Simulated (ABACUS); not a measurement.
# CuF in ABACUS: a series of runs

The runs below take CuF through single point, with PBE.

Program: ABACUS 3.10.1. These are calculated values, not measurements. Logs are shortened: lines on timing, memory, paths and dates and some standing lists are left out, and cuts for length are marked.

### Step 1. The structure

The cell holds a sheet with vacuum, 2 atoms: a = 3.477 Å, b = 3.477 Å, c = 23.800 Å, α = 90.00°, β = 90.00°, γ = 120.00°.

The cell was built by a generator and needn't be a form met in nature.

### Step 2. Single point, PBE

INPUT

```
INPUT_PARAMETERS
suffix              CuF
calculation         scf
basis_type          lcao
pseudo_dir          ./
orbital_dir         ./
symmetry            1
dft_functional      pbe
ecutwfc             100
pseudo_rcut         7
nspin               1
nbands              14
ks_solver           genelpa
smearing_method     fd
smearing_sigma      0.00367493
scf_thr             1e-06
scf_nmax            100
mixing_type         broyden
mixing_beta         0.3
cal_force           1
out_mul             1
mixing_ndim         12
efield_flag         1
dip_cor_flag        1
efield_dir          2
efield_pos_max      0.97
efield_pos_dec      0.06
efield_amp          0
```

STRU

```
ATOMIC_SPECIES
Cu 63.5460 Cu.upf
F 18.9984 F.upf

NUMERICAL_ORBITAL
Cu_confined-atom_7au_2s1p1d.orb
F_confined-atom_6au_1s1p.orb

LATTICE_CONSTANT
1.8897261246

LATTICE_VECTORS
3.4768400000 0.0000000000 0.0000000000
-1.7384200000 3.0110300000 0.0000000000
0.0000000000 0.0000000000 23.8000000000

ATOMIC_POSITIONS
Direct

Cu
0.0
1
0.6666700000 0.3333300000 0.2941200000 1 1 1

F
0.0
1
0.3333300000 0.6666700000 0.2941200000 1 1 1
```

KPT

```
K_POINTS
0
Gamma
6 6 1 0 0 0
```

Potentials or basis: PseudoDojo NC SR 0.4.1 PBE standard, SZ LCAO (the cutoffs set its grid).

Command:

```sh
OMP_NUM_THREADS=1 mpirun -np 4 abacus > log
```

running log:

```text
ABACUS v3.10.1

               Atomic-orbital Based Ab-initio Computation at UStc

 ------------------------------------------------------------------------------------

 READING GENERAL INFORMATION
                           global_out_dir = OUT.CuF/
                           global_in_card = INPUT
                               pseudo_dir = ./
                              orbital_dir = ./
                                    DSIZE = 4
                                    GSIZE = 1

 READING UNITCELL INFORMATION
                                    ntype = 2
                  lattice constant (Bohr) = 1.88973
              lattice constant (Angstrom) = 1

 READING ATOM TYPE 1
                               atom label = Cu
                      L=0, number of zeta = 2
                      L=1, number of zeta = 1
                      L=2, number of zeta = 1
             number of atom for this type = 1

 READING ATOM TYPE 2
                               atom label = F
                      L=0, number of zeta = 1
                      L=1, number of zeta = 1
             number of atom for this type = 1

                        TOTAL ATOM NUMBER = 2
DIRECT COORDINATES
    atom                   x                   y                   z     mag                  vx                  vy                  vz
taud_Cu1            0.6666700000        0.3333300000        0.2941200000  0.0000        0.0000000000        0.0000000000        0.0000000000
taud_F1            0.3333300000        0.6666700000        0.2941200000  0.0000        0.0000000000        0.0000000000        0.0000000000

                          Volume (Bohr^3) = 1681.41
                             Volume (A^3) = 249.159

 Lattice vectors: (Cartesian coordinate: in unit of a_0)
             +3.47684                  +0                  +0
             -1.73842            +3.01103                  +0
                   +0                  +0               +23.8
 Reciprocal vectors: (Cartesian coordinate: in unit of 2 pi/a_0)
            +0.287617           +0.166056                  -0
                   -0           +0.332112                  -0
                   +0                  -0          +0.0420168
 The esolver type has been set to : ksdft_lcao

                PAO radial cut off (Bohr) = 7

 Read in pseudopotential file is Cu.upf
                     pseudopotential type = NC
          exchange-correlation functional = PBE
                 nonlocal core correction = 1
                        valence electrons = 19
                                     lmax = 2
                           number of zeta = 4
                     number of projectors = 6
                           L of projector = 0
[... 5 lines left out ...]
                PAO radial cut off (Bohr) = 7

[... 121 lines left out ...]

 -------------------------------------------
 SELF-CONSISTENT
 -------------------------------------------

 SETUP SEARCHING RADIUS FOR PROGRAM TO SEARCH ADJACENT ATOMS
                  longest orb rcut (Bohr) = 7
   longest nonlocal projector rcut (Bohr) = 1.78
                     search radius (Bohr) = 17.6
              searching radius is (Bohr)) = 17.6
         searching radius unit is (Bohr)) = 1.89
                         PeriodicBoundary = 1
                        Radius(unit:lat0) = 9.29
                                   glayer = [ 5, 5, 2 ]
                             glayer_minus = [ 4, 4, 1 ]

Find the coordinate range of the input atom(unit:lat0).
                                  min_tau = [ -20.9, -11, -16.8 ]
                                  max_tau = [ 22.6, 14.1, 30.8 ]
                                BoxNumber = [ 9, 9, 3 ]

 SETUP EXTENDED REAL SPACE GRID FOR GRID INTEGRATION
                          real space grid = [ 45, 45, 288 ]
                 big cell numbers in grid = [ 9, 9, 72 ]
             meshcell numbers in big cell = [ 5, 5, 4 ]
                        extended fft grid = [ 12, 12, 12 ]
                dimension of extened grid = [ 34, 34, 97 ]
                            UnitCellTotal = 75
              Atom number in sub-FFT-grid = 2
    Local orbitals number in sub-FFT-grid = 14
                                ParaV.nnr = 911
                                 init_chg = atomic

 Adding external electric field:
         Computed dipole along efield_dir = 2
                   Elec. dipole (Ry a.u.) = -1.79928
                     Ion dipole (Ry a.u.) = -1.79928
                   Total dipole (Ry a.u.) = 4.96582e-09
                 Potential amplitute (Ry) = -4.19879e-07
                      Total length (Bohr) = 42.277
[... 277 lines left out ...]
 Density error is 6.05786678342e-07
----------------------------------------------------------
     Energy           Rydberg                 eV
----------------------------------------------------------
 E_KohnSham     -428.3146553772      -5827.5198500367
 E_KS(sigma->0) -428.3144473970      -5827.5170203208
 E_Harris       -428.3145577015      -5827.5185210903
 E_band         -56.9338578178       -774.6248754438
 E_one_elec     -1797.1569942579     -24451.5753224607
 E_Hartree      900.6368737493       12253.7933118977
 E_xc           -58.0648448783       -790.0127438308
 E_Ewald        526.2707259700       7160.2805637890
 E_entropy(-TS) -0.0004159604        -0.0056594319
 E_descf        0.0000000000         0.0000000000
 E_exx          0.0000000000         0.0000000000
 E_efield       0.0000000000         0.0000000000
 E_Fermi        -0.1300964471        -1.7700529706
----------------------------------------------------------

 charge density convergence is achieved
 final etot is -5827.51985 eV
 EFERMI = -1.7700529706 eV

 STATE ENERGY(eV) AND OCCUPATIONS    NSPIN == 1
 1/20 kpoint (Cartesian) = 0.0000 0.0000 0.0000 (7127 pws)
       1       -113.489      0.0555556
       2       -71.0229      0.0555556
       3       -70.8710      0.0555556
       4       -70.8709      0.0555556
       5       -24.4499      0.0555556
       6       -7.35408      0.0555556
       7       -7.35401      0.0555556
       8       -5.37969      0.0555556
       9       -3.82661      0.0555556
      10       -3.65684      0.0555556
      11       -3.65678      0.0555556
      12       -1.81785      0.0401291
      13       -1.80112      0.0361391
      14       -1.80109      0.0361323
[... 66 lines left out ...]
       1       -113.489       0.111111
       2       -71.0228       0.111111
       3       -70.8721       0.111111
       4       -70.8713       0.111111
       5       -24.3226       0.111111
       6       -7.77766       0.111111
       7       -6.96429       0.111111
       8       -5.75942       0.111111
       9       -3.75144       0.111111
      10       -3.71899       0.111111
      11       -3.18055       0.111111
      12       -2.88016       0.111111
      13       -2.49976       0.111111
      14       0.777487    8.28134e-24

[... levels at 14 further k points ...]

 correction force for each atom along direction 1 is 6.21866e-08
 correction force for each atom along direction 2 is -3.76446e-08
 correction force for each atom along direction 3 is 9.61302e-06
Atomic forces are not shifted if gate_flag or efield_flag == true!
------------------------------------------------------------------------------------------
 TOTAL-FORCE (eV/Angstrom)
------------------------------------------------------------------------------------------
                       Cu1        -0.0000419143         0.0000298206         0.0003162252
                        F1         0.0000451120        -0.0000317564         0.0001780965
------------------------------------------------------------------------------------------

 --------------------------------------------
 !FINAL_ETOT_IS -5827.519850036747 eV
 --------------------------------------------
```

mulliken.txt:

```text
 0
CALCULATE THE MULLIkEN ANALYSIS FOR EACH ATOM
 Total charge:	26
Decomposed Mulliken populations
0                             Zeta of Cu              Spin 1
s                                      0              2.0000
s                                      1              0.5894
SUM OVER M+Zeta                                       2.5893

pz                                     0              2.0000
px                                     0              2.0000
py                                     0              2.0000
SUM OVER M                                            6.0000
SUM OVER M+Zeta                                       6.0000

dz^2                                   0              1.9179
dxz                                    0              2.0000
dyz                                    0              2.0000
dx^2-y^2                               0              1.9772
dxy                                    0              1.9772
SUM OVER M                                            9.8723
SUM OVER M+Zeta                                       9.8723

SUM OVER M+Zeta+L                                    18.4616

Total Charge on atom:                 Cu             18.4616

1                              Zeta of F              Spin 1
s                                      0              1.9641
SUM OVER M+Zeta                                       1.9641

pz                                     0              2.0000
px                                     0              1.7871
py                                     0              1.7871
SUM OVER M                                            5.5743
SUM OVER M+Zeta                                       5.5743

SUM OVER M+Zeta+L                                     7.5384

Total Charge on atom:                  F              7.5384
```

Run time: 8.6 s. Hardware: 4 MPI ranks of Intel Xeon Platinum 8259CL at 2.50GHz (Skylake/Cascade Lake), shared host; peak memory 0.56 GiB.

The run converged, but some of its settings lie outside the range that counts as converged, so its numbers aren't taken as properties of the sheet.

What came out:

- Free energy: -5827.5199 eV
- Band gap on the k mesh: none (metal or under the smearing width)
- Mulliken charges: Cu +0.54; F -0.54 e

Caveat: the atomic orbitals were generated for these runs and aren't a published set; Mulliken charges move with the basis; the basis of atomic orbitals isn't converged, which shifts pressures, moduli and gaps; the run has no spin polarisation; semilocal functionals often make such compounds metallic where correlation or magnetic order opens a gap, which also shifts bond lengths.

### Step 3. Single point, PBE

Changes to INPUT since step 2:

```diff
@@ -11,3 +11,3 @@
 nspin               1
-nbands              14
+nbands              17
 ks_solver           genelpa
```

Changes to STRU since step 2:

```diff
@@ -5,4 +5,4 @@
 NUMERICAL_ORBITAL
-Cu_confined-atom_7au_2s1p1d.orb
-F_confined-atom_6au_1s1p.orb
+Cu_confined-atom_7au_3s2p2d1f.orb
+F_confined-atom_6au_2s2p1d.orb
```

KPT is that of step 2.

Potentials or basis: PseudoDojo NC SR 0.4.1 PBE standard, DZP LCAO (the cutoffs set its grid).

Command:

```sh
OMP_NUM_THREADS=1 mpirun -np 4 abacus > log
```

Run time: 15 s. Hardware: 4 MPI ranks of Intel Xeon Platinum 8259CL at 2.50GHz (Skylake/Cascade Lake), shared host; peak memory 0.64 GiB.

Results (log left out):

- Free energy: -5829.4396 eV
- Band gap on the k mesh: none (metal or under the smearing width)
- Mulliken charges: Cu +0.39; F -0.39 e

Levels at points of the mesh, in eV from the Fermi level:
```tsv
k point	band 11	band 12	band 13	band 14	band 15	band 16
(0.00, 0.00, 0.00)	-1.12	-0.08	-0.03	-0.03	6.07	12.04
(0.50, 0.00, 0.00)	-1.05	-0.95	-0.69	4.17	6.41	6.84
(0.00, 0.50, 0.00)	-1.05	-0.95	-0.69	4.17	6.41	6.84
(0.50, 0.50, 0.00)	-1.05	-0.95	-0.69	4.17	6.41	6.84
```

Caveat: the atomic orbitals were generated for these runs and aren't a published set; Mulliken charges move with the basis; the basis of atomic orbitals isn't converged, which shifts pressures, moduli and gaps; the run has no spin polarisation; semilocal functionals often make such compounds metallic where correlation or magnetic order opens a gap, which also shifts bond lengths. With open d or f shells a metallic result of PBE can be an artefact of self-interaction; +U or a hybrid may open a gap.

### Step 4. Single point, PBE

Changes to INPUT since step 3:

```diff
@@ -28 +28,4 @@
 efield_amp          0
+out_chg             1
+out_pot             2
+out_elf             1
```

Changes to STRU since step 3:

```diff
@@ -5,4 +5,4 @@
 NUMERICAL_ORBITAL
-Cu_confined-atom_7au_3s2p2d1f.orb
-F_confined-atom_6au_2s2p1d.orb
+Cu_confined-atom_7au_4s3p3d1f.orb
+F_confined-atom_6au_3s3p2d1f.orb
```

KPT is that of step 3.

Potentials or basis: PseudoDojo NC SR 0.4.1 PBE standard, TZDP LCAO (the cutoffs set its grid).

Command:

```sh
OMP_NUM_THREADS=1 mpirun -np 4 abacus > log
```

Wall time 25 s (4 MPI ranks of Intel Xeon Platinum 8259CL at 2.50GHz (Skylake/Cascade Lake), shared host); peak memory 0.72 GiB.

It converged, with:

```yaml
Free_energy: -5829.4989 eV
Band_gap_on_the_k_mesh: none (metal or under the smearing width)
Mulliken_charges: Cu +0.17; F -0.17 e
Work_function_of_the_upper_face: 3.76 eV
Work_function_of_the_lower_face: 3.76 eV
```

Levels at points of the mesh, in eV from the Fermi level:
| k point | band 9 | band 10 | band 11 | band 12 | band 13 | band 14 | band 15 | band 16 | band 17 |
| --- | --- | --- | --- | --- | --- | --- | --- | --- | --- |
| (0.00, 0.00, 0.00) | -1.31 | -1.11 | -1.11 | -0.10 | -0.03 | -0.03 | 4.19 | 9.59 | 12.00 |
| (0.50, 0.00, 0.00) | -1.24 | -1.18 | -1.05 | -0.95 | -0.69 | 4.12 | 5.56 | 5.79 | 9.93 |
| (0.00, 0.50, 0.00) | -1.24 | -1.18 | -1.05 | -0.95 | -0.69 | 4.12 | 5.56 | 5.79 | 9.93 |
| (0.50, 0.50, 0.00) | -1.24 | -1.18 | -1.05 | -0.95 | -0.69 | 4.12 | 5.56 | 5.79 | 9.93 |

Caveat: the atomic orbitals were generated for these runs and aren't a published set; Mulliken charges move with the basis; confined orbitals describe the vacuum poorly, which shifts work functions; the basis of atomic orbitals isn't converged, which shifts pressures, moduli and gaps; the run has no spin polarisation; semilocal functionals often make such compounds metallic where correlation or magnetic order opens a gap, which also shifts bond lengths. With open d or f shells a metallic result of PBE can be an artefact of self-interaction; +U or a hybrid may open a gap.

### Step 5. Single point, PBE

INPUT

```
INPUT_PARAMETERS
suffix              CuF
calculation         scf
basis_type          pw
pseudo_dir          ./
symmetry            1
dft_functional      pbe
ecutwfc             92
pseudo_rcut         7
nspin               1
nbands              17
ks_solver           dav
smearing_method     fd
smearing_sigma      0.00367493
scf_thr             1e-08
scf_nmax            100
mixing_type         broyden
mixing_beta         0.3
cal_force           1
mixing_ndim         12
efield_flag         1
dip_cor_flag        1
efield_dir          2
efield_pos_max      0.97
efield_pos_dec      0.06
efield_amp          0
kpar                4
```

Changes to STRU since step 4:

```diff
@@ -3,6 +3,2 @@
 F 18.9984 F.upf
-
-NUMERICAL_ORBITAL
-Cu_confined-atom_7au_4s3p3d1f.orb
-F_confined-atom_6au_3s3p2d1f.orb
```

KPT is that of step 4.

Potentials or basis: PseudoDojo NC SR 0.4.1 PBE standard, plane waves.

Command:

```sh
OMP_NUM_THREADS=1 mpirun -np 4 abacus > log
```

Wall time 2.1 min (4 MPI ranks of Intel Xeon Platinum 8259CL at 2.50GHz (Skylake/Cascade Lake), shared host); peak memory 1.4 GiB.

Results (log left out):

```yaml
Free_energy: -5829.5961 eV
Largest_force: 0.007 eV/Å
Band_gap_on_the_k_mesh: none (metal or under the smearing width)
```

Forces on the atoms (eV/Å):
```
Cu  0.000 0.000 0.007
F   0.000 0.000 0.003
```

Levels at points of the mesh, in eV from the Fermi level:
| k point | band 9 | band 10 | band 11 | band 12 | band 13 | band 14 | band 15 | band 16 | band 17 |
| --- | --- | --- | --- | --- | --- | --- | --- | --- | --- |
| (0.00, 0.00, 0.00) | -1.32 | -1.10 | -1.10 | -0.17 | -0.02 | -0.02 | 2.75 | 3.81 | 4.25 |
| (0.50, 0.00, 0.00) | -1.23 | -1.16 | -1.04 | -0.94 | -0.68 | 4.05 | 5.18 | 5.30 | 7.35 |
| (0.00, 0.50, 0.00) | -1.23 | -1.16 | -1.04 | -0.94 | -0.68 | 4.05 | 5.18 | 5.30 | 7.35 |
| (0.50, 0.50, 0.00) | -1.23 | -1.16 | -1.04 | -0.94 | -0.68 | 4.05 | 5.18 | 5.30 | 7.35 |

Caveat: the run has no spin polarisation; semilocal functionals often make such compounds metallic where correlation or magnetic order opens a gap, which also shifts bond lengths. With open d or f shells a metallic result of PBE can be an artefact of self-interaction; +U or a hybrid may open a gap.

### Step 6. Overview

| potentials or basis | cutoff (eV) | SCF threshold on the density | eigensolver | gap on the mesh (eV) |
| --- | --- | --- | --- | --- |
| PseudoDojo NC SR 0.4.1 PBE standard, DZP LCAO (the cutoffs set its grid) | 1361 | 1e-06 | genelpa | none |
| PseudoDojo NC SR 0.4.1 PBE standard, TZDP LCAO (the cutoffs set its grid) | 1361 | 1e-06 | genelpa | none |
| PseudoDojo NC SR 0.4.1 PBE standard, plane waves | 1252 | 1e-08 | dav | none |

Alike in all rows: task single point; level PBE; no spin polarisation; cell as given; k mesh 6 × 6 × 1; smearing fermi-dirac 0.05 eV.

Caveats: the run has no spin polarisation; semilocal functionals often make such compounds metallic where correlation or magnetic order opens a gap, which also shifts bond lengths; the atomic orbitals were generated for these runs and aren't a published set (some runs); the basis of atomic orbitals isn't converged, which shifts pressures, moduli and gaps (some runs); confined orbitals describe the vacuum poorly, which shifts work functions (some runs).

Total energies depend on the potentials used, so only differences within one code and one set of settings carry meaning.
